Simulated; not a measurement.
Relaxed sheet of Gd2CCl2:

```
Gd C Cl
1.0
     3.73440    0.00000    0.00000
    -1.86720    3.23408    0.00000
     0.00000    0.00000   36.79431
Gd C Cl
2 1 2
Direct
  0.33333 0.66667 0.49925
  0.66667 0.33333 0.42481
  0.00000 0.00000 0.46203
  0.66667 0.33333 0.54709
  0.33333 0.66667 0.37697
```

These are results of DFT PBE+D3(BJ), scalar-relativistic, plane waves, PAW, not measurements. Plane waves to 420 eV, a k mesh through Γ of 12×12×1 on the computed 5-atom cell and Gaussian smearing (0.02 eV); collinear spin with starting moments 7.6 7.6 -0.1 0.0 0.0 μB. The sheet is isolated along c (Coulomb cut-off).

Atoms relax at each strain; gaps are the least on the k mesh and, where one was run, the band path; stress is positive in compression. Unstrained, the thickness is 6.259 Å; its gap was read on the k mesh alone and doesn't compare with the rows, so it is left out.

(1) How does it respond to strain along x (y held)?

The state reached may not be the lowest one. Spin-orbit coupling is left out, which matters for the bands of heavy elements. Without a Hubbard U the f levels lie too near the Fermi level, so gaps, band edges and the localisation of f electrons are unreliable. The sheet is a generated trial structure of the M2XT2 type, which may not exist. Gaps are read on the k points sampled, so a band crossing between them can be missed. Semilocal functionals without U can misjudge the magnetic state of such a slab.

Answers

(1) 
```tsv
strain (%)	ΔE (meV/cell)	σxx (N/m)	σyy (N/m)	gap	thickness (Å)
-2	16.9	2.28	0.58	0.35 eV	6.306
+2	15.8	-2.06	-0.54	0.51 eV	6.212
+5	93.8	-4.76	-1.27	0.53 eV	6.143
```

The stresses at ±2 % give C11 = 109 N/m along the strain and C12 = 28 N/m across it. The energy's curvature, (ΔE₊ + ΔE₋)/(ε²·A) with A = 12.08 Å², gives 108 N/m for C11.

Wall-clock times with 5 atoms in the input, where recorded: PBE+D3(BJ) cell relaxation, 48 s; PBE+D3(BJ) relaxation (3 runs), 91 s to 1.9 min each. They ran on 4 threads of Intel Xeon 6975P-C (Granite Rapids). Launch command: `dft run input.yaml --threads 4 --pin off --max-ram 10240MiB --backend cpu --events-out ev --progress --plain --runs-dir out`. The times give a sense of scale, and aren't a controlled comparison. The hosts were shared with other jobs. The program was a development build.
